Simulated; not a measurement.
**TiH2: how well frozen cores do**

The same cell of TiH2 is computed with full-potential LAPW, frozen-core PAW and datasets made for this crystal, to set the results side by side. The cell is first relaxed from a guess with PAW; it needn't be the stable phase of this composition.

Computed with an electronic-structure code (DFT PBE, scalar-relativistic, unless a step's input says otherwise).

### 1 The structure to begin with

It takes space group Fm-3m (No. 225, cubic). The conventional cell has a = 5.111 Å, b = 5.111 Å, c = 5.111 Å, α = 90.00°, β = 90.00°, γ = 90.00°. Ti (site symmetry m-3m) has 8 H at 2.21 Å as nearest neighbours. Around H (site symmetry -43m) lie 4 Ti at 2.21 Å.

As a file:

```
Ti H
1.0
     0.00000    2.55533    2.55533
     2.55533    0.00000    2.55533
     2.55533    2.55533    0.00000
Ti H
1 2
Direct
  0.00000 0.00000 0.00000
  0.25000 0.25000 0.25000
  0.75000 0.75000 0.75000
```

Atoms are numbered in the order of the input: Ti1, H2, H3.

### 2 Cell and atoms relaxed first

input.yaml reads:

```yaml
crystal:
  lattice:
    - [0.0, 2.5553258337, 2.5553258337]
    - [2.5553258337, 0.0, 2.5553258337]
    - [2.5553258337, 2.5553258337, 0.0]
  atoms:
    - { symbol: Ti, position: [0.0, 0.0, 0.0] }
    - { symbol: H, position: [0.25, 0.25, 0.25] }
    - { symbol: H, position: [0.75, 0.75, 0.75] }
kpoints:
  mp_grid: { grid: [12, 12, 12] }
scf:
  occupations: { method: fermi_dirac, width: 0.08 }
hamiltonian:
  xc: pbe
  pseudopotentials: { kind: paw }
output:
  forces: true
  stress: true
  write_density: true
  write_potential: true
  elf: true
  volumetric_format: npy
relax:
  f_tol: 0.005
  max_steps: 80
  cell: {}
```

The run is started by

```bash
$ dft run input.yaml --threads 1 --pin off --max-ram 3072MiB --backend cpu --events-out ev --progress --plain --runs-dir out
```

The runs that follow: Full-potential LAPW; Frozen-core PAW; Datasets made for this crystal.

**Question.** What will these runs give? Wanted: pressure; gap; Bader charges; highest ELF.

**Answer**, as computed:

```
           quantity                                             value
           pressure  LAPW -0.03, PAW 0.00, crystal datasets -0.02 GPa
         gap (LAPW)                                              none
Bader charges (PAW)                             Ti1 +1.40, H2 -0.70 e
  highest ELF (PAW)                               1.00, 0.00 Å from H
```

What this shows: The pressure is within half a GPa of zero, so the volume is close to equilibrium at this level. There is no gap at this level: the crystal is a metal or semimetal here, or the functional closes a real gap. Within 0.3 eV of the Fermi level the largest projected share is Ti 3d (100 %). The projection holds only the free atom's occupied shells (Ti 4s, Ti 3d, H 1s in this range). In pressure, PAW differs from LAPW by +0.03 GPa.

Cost: 4 timed runs behind this (inputs of 3 atoms) took 9.9 to 17 s of wall time each, on one thread of Arm Neoverse V1. The hosts were shared, so the times are rough. The program was a development build.
